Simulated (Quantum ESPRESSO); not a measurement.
Crystal: TiAs.

```
Ti As
1.0
     3.19461    0.00000    0.00000
     0.00000    3.19461    0.00000
     0.00000    0.00000    3.19461
Ti As
1 1
Direct
  0.50000 0.50000 0.50000
  0.00000 0.00000 0.00000
```

The cell was built by a generator and needn't be a form met in nature.

| Property | Result |
| --- | --- |
| Program | Quantum ESPRESSO 7.5 |
| Task | phonons |
| Functional | PBEsol |
| Potentials or basis | GBRV 1.5 PBEsol |
| Cutoff | 612 eV |
| Density cutoff | 4898 eV |
| k mesh | 8 × 8 × 8 |
| Occupations | cold, width 0.2 eV |
| Spin | no spin polarisation |
| Mixing beta | 0.5 |
| Most SCF iterations | 120 |
| SCF threshold | 4e-10 Ry |

The cell and the atoms were relaxed first, to 15.67 Å³/atom (a = 3.153 Å, b = 3.153 Å, c = 3.153 Å, α = 90.00°, β = 90.00°, γ = 90.00°), and the response was taken there.

**Question.** What is the highest optical frequency at the zone centre?

**Answer.** 189 cm⁻¹, a mode of symmetry T1u (IR).

Optical modes at Γ, degenerate ones joined:
```
cm⁻¹  components  symmetry  active in
 189           3       T1u         IR
```

Caveat: the mesh is thin for the phonons of a metal.

A run of the PBEsol phonon calculation behind this took 2.3 min on one thread of Arm Neoverse V2. The host was shared with other jobs.
